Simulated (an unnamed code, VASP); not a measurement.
Ni: VASP beside the unnamed code

File INCAR:

```
SYSTEM = Ni
ALGO     = Normal         ! electronic algorithm
EDIFF    = 1E-6           ! SCF threshold, eV
ENCUT    = 520            ! plane-wave cutoff, eV
GGA      = RP             ! functional
ISIF     = 2              ! what is computed and relaxed
ISMEAR   = -1             ! smearing method
LASPH    = .True.         ! aspherical terms in the spheres
LCHARG   = .True.         ! write CHGCAR
LELF     = .True.         ! ELF
LREAL    = .False.        ! projectors in reciprocal space
LVHAR    = .True.       
LWAVE    = .False.        ! write WAVECAR
NBANDS   = 17             ! bands
NELM     = 80             ! most SCF steps
PREC     = Accurate       ! precision mode
SIGMA    = 0.1            ! smearing width, eV
```

Contents of KPOINTS:

```
k-points
0
Gamma
  16 16 9
  0 0 0
```

The input POSCAR:

```
Ni
1.0
    2.5717470489      0.0000000000      0.0000000000
   -1.2858735244      2.2271982764      0.0000000000
    0.0000000000      0.0000000000      4.2274445742
Ni
2
Direct
    0.3333333333      0.6666666667      0.2500000000
    0.6666666667      0.3333333333      0.7500000000
```

Input for the unnamed code:

```yaml
crystal:
  lattice:
    - [2.5717470489, 0.0, 0.0]
    - [-1.2858735244, 2.2271982764, 0.0]
    - [0.0, 0.0, 4.2274445742]
  atoms:
    - { symbol: Ni, position: [0.3333333333, 0.6666666667, 0.25] }
    - { symbol: Ni, position: [0.6666666667, 0.3333333333, 0.75] }
hamiltonian:
  xc: rpbe
  pseudopotentials:
    kind: paw
    paw:
      Ni: "pseudopotentials/Ni.paw"
basis:
  ecutwfc: 420
  fft_grid_basis: typed
kpoints:
  mp_grid: { grid: [16, 16, 9], shift: [0, 0, 0] }
magnetization:
  spin_polarized: false
scf:
  occupations: { method: fermi_dirac, width: 0.1 }
  lower_state_search: "off"
output:
  stress: true
```

Alike in both runs: task single point; functional RPBE; k mesh 16 × 16 × 9; occupations fermi-dirac, width 0.1 eV; no spin polarisation.

```csv
,VASP,unnamed code
version,VASP 6.6.1,unnamed code
potentials or method,"VASP PAW PBE potentials, release 64 (Ni)","plane waves (420 eV) with PAW, scalar-relativistic"
plane-wave cutoff (eV),520,420
valence electrons in the cell,20,36
```

VASP gave:

| Property | Result |
| --- | --- |
| pressure (GPa) | -11.0 |
| largest component of the traceless stress (GPa) | 0.10 |

Q: What did the unnamed code give for the same quantities?

A: Pressure (GPa): -11.4; largest component of the traceless stress (GPa): 0.05.

The two sets of potentials don't hold the same shells in valence.

Caveats: the PAW data sets were made with another functional, which shifts forces and pressure a little (VASP); the run has no spin polarisation. Spin polarisation is off, so any magnetic state and its effect on volume and gap are missing.

Cost of the runs:

- unnamed code: 1.5 s of wall time on 2 threads of an Arm Neoverse V2.

Each run was timed once on a host shared with other jobs, which can slow it. A time includes anything else that the run computed. The unnamed code was a development build.
